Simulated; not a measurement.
**In3Sb2As: balancing the decomposition**

These are results of DFT PBE, scalar-relativistic, plane waves, PAW, not measurements. All cells share a 420 eV cutoff and Γ-centred k meshes spaced at most about 0.3 Å⁻¹ (about 0.25 or finer for metals, 2π included). No spin polarisation.

The zero of energy is the elements' standard structures at the same level; no fitted shifts are applied.

All energies are static (0 K, no zero-point motion). The k mesh leaves some 4 meV/atom of noise in the energy of each metallic cell. These runs have no spin–orbit coupling, which can matter for Sb. The reference form of As is held partly by dispersion forces, which this level lacks.

A trial structure of In3Sb2As (reached from: Sb and As ordered on zinc blende sites; relaxed: space group P3m1 (No. 156), a = 4.590 Å, c = 11.242 Å) has a formation energy of -0.145 eV/atom. At its composition the lowest mixture among the elements and 9 reference phases computed alike (others may be missing) consists of these:

```
       phase  source  ΔE_f (eV/atom)
InAs (F-43m)     COD          -0.244
InSb (F-43m)     COD          -0.128
```

Question: Write the balanced decomposition and find its energy per atom, per formula unit and per mole of formula units.

Answer: Balancing In, Sb and As gives In3Sb2As → InAs + 2 InSb. The left side holds 6 atoms, and the products take 2/6 (InAs) and 4/6 (InSb) of them. The mixture therefore lies at 2/6 × (-0.244) + 4/6 × (-0.128) = -0.167 eV/atom. The reaction energy is -0.167 − (-0.145) = -0.022 eV/atom. Times 6 atoms that is -0.132 eV per In3Sb2As, and times 96.485 it is -13 kJ per mole of In3Sb2As. Decomposition is downhill, so the trial structure is unstable against this mixture. A margin this small is within the errors of the functional.
